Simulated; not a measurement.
BeS built on the wurtzite prototype, relaxed with r2SCAN in a PAW code. The symmetry is P6_3mc (No. 186, hexagonal); a = 3.434 Å, c = 5.660 Å in the conventional setting, 14.45 Å³ an atom. Be has 4 S at 2.11–2.12 Å; S has 4 Be at 2.11–2.12 Å.

The axes x, y and z are those of this cell:
```
Be S
1.0
     3.43411    0.00000    0.00000
    -1.71705    2.97403    0.00000
     0.00000    0.00000    5.66036
Be S
2 2
Cartesian
  0.0000 1.9827 0.0029
  1.7171 0.9913 2.8331
  0.0000 1.9827 2.1198
  1.7171 0.9913 4.9499
```

Unstrained: PBE gives an indirect gap of 3.687 eV, from Γ to K; the least direct gap is 5.095 eV at Γ. With r2SCAN the valence top lies at Γ and the conduction bottom at K, 4.091 eV higher; the smallest vertical gap, at M, is 5.637 eV. With HSE06 the valence top lies at Γ and the conduction bottom at K, 4.651 eV higher; the smallest vertical gap, at Γ, is 6.219 eV. Meshes: PBE 12×12×4, r2SCAN 12×12×4, HSE06 6×6×4. Strains are changes of length per length, and xy shears are angles. After each strain the atoms were relaxed again with r2SCAN within the symmetry that the strain leaves, so tilts or polar shifts that break it weren't tested; points keep the names that they have in the unstrained zone. The cell comes from a prototype generator: it can be a known phase or a hypothetical one. Spin polarisation is off.

(1) For epitaxial +1.85 % in the xy plane, how far does the free direction move, and what happens to the gap?

(2) Estimate what xy shear, engineering strain (angle) -5.86 % does to the gap.

## Answers

(1) The normal strain at zero normal stress is -0.55 %, 0.30 of the in-plane strain with the sign turned. PBE: the gap goes from 3.687 to 3.892 eV (+0.205 eV); with r2SCAN the top three valence levels at Γ, grouped 2+1 from the top over 161 meV, become 2+1 over 4 meV. r2SCAN: the gap goes from 4.091 to 4.301 eV (+0.210 eV). HSE06: the gap goes from 4.651 to 4.862 eV (+0.211 eV).

(2) PBE: the gap goes from 3.687 to 3.474 eV (-0.213 eV); the edges move from Γ → K to Γ → M [(1/2, 0, 0)]; with r2SCAN the top three valence levels at Γ, grouped 2+1 from the top over 161 meV, become 1+1+1 over 375 meV. r2SCAN: the gap goes from 4.091 to 3.893 eV (-0.198 eV). HSE06: the gap goes from 4.651 to 4.454 eV (-0.197 eV). The r2SCAN energy rises by 10.9 meV an atom.

The meshes of the hybrids are coarse, so their gaps aren't converged to the digits shown.

The splittings at Γ are without spin-orbit coupling, which regroups them where it is of like size or larger.

Wall-clock times with 4 atoms in the input: PBE single point (3 runs), 1.6 to 5.4 s each; r2SCAN single point (3 runs), 3.7 to 13 s each; HSE06 single point (3 runs), 23 to 89 s each. They ran on 2 to 4 threads (processor not recorded). Each time covers all that its run computed. The program was a development build.
